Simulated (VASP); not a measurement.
# Settings for AlNi: equation of state

AlNi, Pm-3m (no. 221), 2 atoms in the cell. AM05; PAW potentials Ni, Al (PBE set). VASP 6.6.1.

Wanted: equilibrium volume within 0.2 %; bulk modulus within 1 %.

What the run is for: equation of state.

Caution: the series after EDIFF ran at its loose choice, so their scatter is partly unfinished convergence.

The series start from Plane-wave cutoff (eV): 350; Smearing width (eV): 0.03; k-point mesh: 13 × 13 × 13; Volumes: 5 from 0.92 to 1.08; Precision mode (PREC): Accurate; Electronic threshold (eV): 1e-6; Aspherical gradient terms in the spheres (LASPH): yes; Start of each volume: each volume from scratch. Each series keeps the choices made before it, and each single choice may use up half of a tolerance. Times cover all steps of a run.

## Plane-wave cutoff (eV)

| Plane-wave cutoff (eV) | Equilibrium volume (Å³/atom) | Bulk modulus (GPa) | Time (s) |
|---|---|---|---|
| 220 | 11.72 | 151.7 | 13 |
| 270 | 11.74 | 173.1 | 14 |
| 310 | 11.73 | 173.2 | 17 |
| 350 | 11.72 | 173.9 | 19 |
| 400 | 11.72 | 173.5 | 20 |
| 470 | 11.72 | 173.2 | 21 |
| 570 | 11.72 | 173.3 | 22 |
| 710 (reference) | 11.72 | 173.2 | 33 |

Chosen: 350, the loosest value from which every tighter one stays within half of the tolerance.

## Smearing width (eV)

| Smearing width (eV) | Equilibrium volume (Å³/atom) | Bulk modulus (GPa) | Time (s) |
|---|---|---|---|
| 0.15 | 11.72 | 173.2 | 18 |
| 0.1 | 11.72 | 173.5 | 18 |
| 0.07 | 11.72 | 173.8 | 17 |
| 0.05 | 11.72 | 173.9 | 17 |
| 0.03 | 11.72 | 173.9 | 19 |
| 0.02 (reference) | 11.72 | 173.9 | 17 |

Chosen: 0.15.

These runs use the 13 × 13 × 13 mesh, and narrower widths need denser meshes.

## k-point mesh

| k-point mesh | Equilibrium volume (Å³/atom) | Bulk modulus (GPa) | Time (s) |
|---|---|---|---|
| 4 × 4 × 4 | 11.66 | 177.3 | 11 |
| 5 × 5 × 5 | 11.77 | 172.4 | 12 |
| 7 × 7 × 7 | 11.72 | 173.4 | 13 |
| 8 × 8 × 8 | 11.74 | 172.9 | 14 |
| 10 × 10 × 10 | 11.72 | 173.2 | 16 |
| 13 × 13 × 13 | 11.72 | 173.2 | 18 |
| 15 × 15 × 15 (reference) | 11.73 | 172.9 | 20 |

Chosen: 7 × 7 × 7.

## Volumes

| Volumes | Equilibrium volume (Å³/atom) | Bulk modulus (GPa) | Time (s) |
|---|---|---|---|
| 5 from 0.88 to 1.12 | 11.72 | 173.2 | 13 |
| 5 from 0.92 to 1.08 | 11.72 | 173.4 | 13 |
| 7 from 0.91 to 1.09 (reference) | 11.72 | 173.6 | 19 |

Chosen: 5 from 0.88 to 1.12.

## Precision mode (PREC)

| Precision mode (PREC) | Equilibrium volume (Å³/atom) | Bulk modulus (GPa) | Time (s) |
|---|---|---|---|
| SingleN | 11.72 | 169.4 | 11 |
| Normal | 11.72 | 173.1 | 12 |
| Accurate (reference) | 11.72 | 173.2 | 13 |

Chosen: Normal.

## Electronic threshold (eV)

| Electronic threshold (eV) | Equilibrium volume (Å³/atom) | Bulk modulus (GPa) | Time (s) |
|---|---|---|---|
| 0.001 | 11.72 | 173.1 | 9.1 |
| 0.0001 | 11.72 | 173.1 | 10 |
| 1e-5 | 11.72 | 173.1 | 11 |
| 1e-6 | 11.72 | 173.1 | 12 |
| 1e-7 (reference) | 11.72 | 173.1 | 12 |

Chosen: 0.001.

## Aspherical gradient terms in the spheres (LASPH)

| Aspherical gradient terms in the spheres (LASPH) | Equilibrium volume (Å³/atom) | Bulk modulus (GPa) | Time (s) |
|---|---|---|---|
| no | 11.72 | 173.1 | 4.4 |
| yes (reference) | 11.72 | 173.1 | 9.1 |

Chosen: no.

## Start of each volume

| Start of each volume | Equilibrium volume (Å³/atom) | Bulk modulus (GPa) | Time (s) |
|---|---|---|---|
| each volume from scratch | 11.72 | 173.1 | 4.4 |
| orbitals of the volume before (WAVECAR) | 11.72 | 173 | 4.7 |

Chosen: each volume from scratch; no other choice that stays within half of the tolerance saves 30 % of the time.

## All choices together

| Input | Equilibrium volume (Å³/atom) | Bulk modulus (GPa) | Time (s) |
|---|---|---|---|
| the program's defaults (naive) | 11.81 | 168.6 | 3.7 |
| chosen settings | 11.72 | 173.1 | 4.4 |
| reference settings throughout | 11.72 | 172.4 | 70 |

The tolerance is met.

## The input

INCAR:
```
SYSTEM = AlNi
GGA      = AM             ! functional
ISPIN    = 2              ! spin polarisation
MAGMOM   = 1 0            ! initial moments
LORBIT   = 11             ! projections on sites
ISMEAR   = -1             ! smearing method
SIGMA    = 0.15           ! smearing width, eV
LWAVE    = .FALSE.        ! write WAVECAR
LCHARG   = .FALSE.        ! write CHGCAR
ISIF     = 2              ! what is computed and relaxed
NSW      = 0              ! ionic steps
PREC     = Normal         ! precision mode
LASPH    = .FALSE.        ! aspherical terms in the spheres
LREAL    = .FALSE.        ! projectors in reciprocal space
ALGO     = Normal         ! electronic algorithm
EDIFF    = 0.001          ! SCF threshold, eV
NELM     = 200            ! most SCF steps
GGA_COMPAT= .FALSE.      
ENCUT    = 350            ! plane-wave cutoff, eV
LMAXMIX  = 4              ! l up to which the mixer works
KPAR     = 8             
```

KPOINTS:
```
Automatic mesh
0
Gamma
  7 7 7
  0 0 0
```

POSCAR.step1:
```
AlNi
1.0
    2.7608161216      0.0000000000      0.0000000000
    0.0000000000      2.7608161216      0.0000000000
    0.0000000000      0.0000000000      2.7608161216
Ni Al
1 1
Direct
    0.5000000000      0.5000000000      0.5000000000
    0.0000000000      0.0000000000      0.0000000000
```

POSCAR.step2:
```
AlNi
1.0
    2.8221875792      0.0000000000      0.0000000000
    0.0000000000      2.8221875792      0.0000000000
    0.0000000000      0.0000000000      2.8221875792
Ni Al
1 1
Direct
    0.5000000000      0.5000000000      0.5000000000
    0.0000000000      0.0000000000      0.0000000000
```

POSCAR.step3:
```
AlNi
1.0
    2.8810000000      0.0000000000      0.0000000000
    0.0000000000      2.8810000000      0.0000000000
    0.0000000000      0.0000000000      2.8810000000
Ni Al
1 1
Direct
    0.5000000000      0.5000000000      0.5000000000
    0.0000000000      0.0000000000      0.0000000000
```

POSCAR.step4:
```
AlNi
1.0
    2.9375045414      0.0000000000      0.0000000000
    0.0000000000      2.9375045414      0.0000000000
    0.0000000000      0.0000000000      2.9375045414
Ni Al
1 1
Direct
    0.5000000000      0.5000000000      0.5000000000
    0.0000000000      0.0000000000      0.0000000000
```

POSCAR.step5:
```
AlNi
1.0
    2.9919151015      0.0000000000      0.0000000000
    0.0000000000      2.9919151015      0.0000000000
    0.0000000000      0.0000000000      2.9919151015
Ni Al
1 1
Direct
    0.5000000000      0.5000000000      0.5000000000
    0.0000000000      0.0000000000      0.0000000000
```

Commands (each step's output is kept before the next begins):
```
cat potpaw_PBE.64/Ni/POTCAR potpaw_PBE.64/Al/POTCAR > POTCAR
cp POSCAR.step1 POSCAR
mpirun -np 8 vasp_std > vasp.out
cp POSCAR.step2 POSCAR
mpirun -np 8 vasp_std > vasp.out
cp POSCAR.step3 POSCAR
mpirun -np 8 vasp_std > vasp.out
cp POSCAR.step4 POSCAR
mpirun -np 8 vasp_std > vasp.out
cp POSCAR.step5 POSCAR
mpirun -np 8 vasp_std > vasp.out
```

The chosen input took VASP 6.6.1 4.4 s on 8 cores (Intel Xeon 6975P-C (Granite Rapids)), a shared host.

## An input that fails: cutoff far too low, on coarse grids (PREC = Low)

The electronic steps end as usual, but the curve of energy over volume can't be fitted.

Changes against the starting input:
```
(all steps)
- PREC = Accurate
- NELM = 200
- ENCUT = 350
+ PREC = Low
+ NELM = 50
+ ENCUT = 160
```
